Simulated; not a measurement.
# Calculated with an electronic-structure code: Cu$_{2}$SnHgS$_{4}$, settings compared

Launch command:

```bash
dft run input.yaml --threads 1 --pin off --max-ram 2560MiB --backend cpu --events-out ev --progress --plain --runs-dir out
```

input.yaml:

```yaml
crystal:
  lattice:
    - [0.005764, 5.650207, 0.000801]
    - [5.617995, 0.005764, 0.010959]
    - [2.801215, 2.827206, -5.526638]
  atoms:
    - { symbol: Hg, position: [0.997557, 0.002046, 0.99685] }
    - { symbol: Sn, position: [0.497279, 0.496128, 0.005615] }
    - { symbol: Cu, position: [0.242372, 0.752268, 0.497288] }
    - { symbol: Cu, position: [0.74701, 0.245206, 0.505264] }
    - { symbol: S, position: [0.603308, 0.604119, 0.276542] }
    - { symbol: S, position: [0.397586, 0.876092, 0.727478] }
    - { symbol: S, position: [0.116802, 0.123231, 0.27155] }
    - { symbol: S, position: [0.873801, 0.399513, 0.734704] }
kpoints:
  mp_grid: { grid: [4, 4, 3], shift: [0.0, 0.0, 0.5] }
magnetization:
  spin_polarized: true
scf:
  occupations: { method: fermi_dirac }
hamiltonian:
  pseudopotentials: { kind: paw }
  xc: r2scan
  hubbard:
    projectors: all-electron-ortho-atomic
    sites: [{ species: Cu, l: d, u_eff: 5.73 }]
basis:
  ecutwfc: 500
output:
  forces: true
  stress: true
  eigenvalues: true
```

Origin of the cell: a strained cell with displaced atoms, so it need not be a known compound.

The smearing width isn't typed, so it takes its default of 0.1 eV.

Output of this run (shortened):

```
SCF iter   1: F=—  HF=-36754.825597 eV  Δρ=1.95e-2  dr2=3.07e0  dr2_τ=1.74e-2  dr2_m=0.00e0  M=0.000 μB ∫|m|=0.000 μB  defer=3
SCF iter   2: F=—  HF=-36754.471405 eV  Δρ=1.18e-2  dr2=1.13e0  dr2_τ=5.08e-3  dr2_m=0.00e0  M=0.000 μB ∫|m|=0.000 μB  defer=91
SCF iter   3: F=—  HF=-36752.302752 eV  Δρ=1.16e-2  dr2=1.71e-1  dr2_τ=8.41e-3  dr2_m=1.44e-1  M=1.645 μB ∫|m|=1.662 μB  defer=95
SCF iter   4: F=—  HF=-36754.271483 eV  Δρ=1.22e-2  dr2=3.52e-1  dr2_τ=6.76e-3  dr2_m=1.24e-1  M=0.000 μB ∫|m|=0.229 μB  defer=161
SCF iter   5: F=—  HF=-36754.331188 eV  Δρ=8.71e-3  dr2=1.36e-1  dr2_τ=7.33e-4  dr2_m=4.37e-2  M=0.000 μB ∫|m|=0.137 μB  defer=149
[… 4 lines left out …]
SCF iter  10: F=—  HF=-36754.385173 eV  Δρ=8.64e-5  dr2=4.66e-5  dr2_τ=1.27e-7  dr2_m=0.00e0  M=0.000 μB ∫|m|=0.000 μB  defer=87
SCF iter  11: F=—  HF=-36754.385108 eV  Δρ=4.13e-5  dr2=7.25e-6  dr2_τ=2.65e-8  dr2_m=0.00e0  M=0.000 μB ∫|m|=0.000 μB  defer=87
SCF iter  12: F=—  HF=-36754.385106 eV  Δρ=2.01e-5  dr2=1.68e-6  dr2_τ=4.31e-9  dr2_m=0.00e0  M=0.000 μB ∫|m|=0.000 μB  defer=87
SCF iter  13: F=—  HF=-36754.385106 eV  Δρ=6.32e-6  dr2=2.17e-7  dr2_τ=1.07e-9  dr2_m=0.00e0  M=0.000 μB ∫|m|=0.000 μB  defer=87
SCF iter  14: F=-36754.385106 eV  HF=-36754.385106 eV  Δρ=1.02e-6  dr2=8.88e-9  dr2_τ=1.88e-10  dr2_m=0.00e0  M=0.000 μB ∫|m|=0.000 μB
SCF 1 converged in 14 iterations: F = -36754.385106 eV  dr2 = 8.88e-9
SCF converged after 14 iterations
Magnetization: 0.0000 μB (48.0000 up, 48.0000 down)
Absolute magnetization: 0.0000 μB (∫|ρ↑−ρ↓|)
Spin contamination: 0.0000 ħ² per cell (⟨S²⟩ above its minimum at these occupations)
Per-site moments (μB) at R_I (Å): [(0.0, 1.045445), (0.0, 0.991742), (0.0, 0.964702), (0.0, 0.962847), (0.0, 0.974762), (0.0, 0.962847), (0.0, 0.965841), (0.0, 0.964702)]
Free energy (F): -36754.385106 eV
Harris-Foulkes:  -36754.385106 eV  (|F-HF|=1.53e-10)
Internal energy: -36754.384893 eV  (E = F + TS)
E sigma→0 (E₀):  -36754.384999 eV
Entropy (-TS):   -0.000213 eV (-0.027 meV/atom)
Fermi energy:    7.978817 eV
--- Per-component energies (eV) ---
  E_band       = -1744.880723
  E_kinetic    = 1815.051889
  E_local      = -16439.738667  (includes V_loc(G=0)·N_el)
  E_nonlocal   = 979.304010
  E_hartree    = 7394.735946
  E_xc         = -1109.577707
  E_vxc        = -1010.139267  (∫ρ·V_xc dr)
  E_hubbard    = 0.614864  (on-site DFT+U / exact-exchange correction)
  E_vhub       = -55.448012  (the Hubbard potential's part of the band-sum identity)
  E_paw        = -19957.306528  (= ΣΔE_a)
  E_vpaw       = -1884.536924  (= ΣTr[D̂ρ^β])
  E_aug_tail   = 0.000685  (compensation charges beyond the density's cutoff)
  E_vtau       = 61.152197  (kinetic-family band-sum trace: ∫τ·v_τ [+ j·A + Jᵃ·Aᵃ] dr)
  E_ewald      = -9437.014495
[… 9 lines left out …]
  atom   5  S     -0.127728    -0.183926    -0.034395
  atom   6  S     -0.142043     0.025327    -0.088129
  atom   7  S      0.189274     0.277664    -0.117429
  atom   8  S     -0.195904    -0.086789     0.371976
  max |Σ_I F_I| component: 1.24e-6 eV/Å
--- Stress (GPa, compression-positive) ---
       -0.769025      -0.291838      -0.191198
       -0.291838      -1.015984       0.281978
       -0.191198       0.281978      -0.973958
  P = ⅓ Tr σ = -0.9197 GPa (-9.197 kbar)
Occupation matrices written to <dir>
```

The same input was run again with these changes:

1. `hamiltonian.hubbard` { projectors: all-electron-ortho-atomic, sites: [{ species: Cu, l: d, u_eff: 5.73 }] } → { sites: [{ species: Cu, l: d, u_eff: 4.0 }], double_counting: fll }
2. `basis.ecutwfc` 500 → "29.4 Ry"
3. `hamiltonian.hubbard` { projectors: all-electron-ortho-atomic, sites: [{ species: Cu, l: d, u_eff: 5.73 }] } → { sites: [{ species: Cu, l: d, u_eff: 1.0 }], double_counting: fll }
4. `basis.ecutwfc` 500 → "20 eV"; `scf.max_iter` default → 50

| run | end | SCF iterations | P (GPa) | max force component (eV/Å) | gap on mesh (eV) | moment (μB) | ΔE(σ→0) (meV/atom) |
| --- | --- | --- | --- | --- | --- | --- | --- |
| base | converged | 14 | -0.92 | 0.372 | 1.53 | 0.00 | 0 |
| 1 | converged | 14 | -1.12 | 0.469 | 1.37 | 0.00 | – |
| 2 | converged | 14 | -0.91 | 0.373 | 1.53 | 0.00 | 3.16 |
| 3 | converged | 15 | -1.39 | 0.675 | 0.99 | 0.00 | – |
| 4 | input refused | 0 | – | – | – | – | – |

Energies are compared only where functional, datasets, charge and starting cell are the same.

Caveats of the base run: no spin-orbit coupling, though heavy elements are present; spin is on but no moment was typed.

Run 2: the cutoff lies below the datasets' advice.

Time of the base run: 2.5 min on 1 thread of Intel(R) Xeon(R) Platinum 8259CL CPU @ 2.50GHz (Skylake/Cascade Lake) (shared host), peak memory 1.4 GiB, from the program's own first density.
